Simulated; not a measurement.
Free-standing sheet of MoS₂ (a trial structure of the 1H type), relaxed with PBE+D3(BJ):

```yaml
crystal:
  lattice:
    - [3.15381, 0.00000, 0.00000]
    - [-1.57691, 2.73128, 0.00000]
    - [0.00000, 0.00000, 32.00000]
  periodic: [true, true, false]
  atoms:
    - { symbol: Mo, position: [0.00000, 0.00000, 0.50000] }
    - { symbol: S, position: [0.33333, 0.66667, 0.54899] }
    - { symbol: S, position: [0.33333, 0.66667, 0.45101] }
```

Theory: DFT PBE+D3(BJ), scalar-relativistic, plane waves, PAW. Plane waves to 420 eV, a k mesh through Γ of 12×12×1 on the computed 3-atom cell and Gaussian smearing (0.02 eV); no spin polarisation. No periodic images along c.

```yaml
Band_gap_on_the_sampled_k_points: 1.78 eV
Least_direct_gap: 1.78 eV (the gap is direct)
Ionisation_potential_from_the_Kohn-Sham_band_edge: 5.92 eV
Electron_affinity_from_the_Kohn-Sham_band_edge: 4.14 eV
```

**Question.** What does r2SCAN give at the same atoms (12×12×1 mesh, 500 eV)?

**Answer.** Band gap on the sampled k points 1.89 eV; least direct gap 1.89 eV (the gap is direct); ionisation potential from the Kohn-Sham band edge 6.14 eV; electron affinity from the Kohn-Sham band edge 4.25 eV.

Cost: 2 runs of about 0.78 core-minutes in all, on Intel Xeon 6975P-C (Granite Rapids) (shared hosts).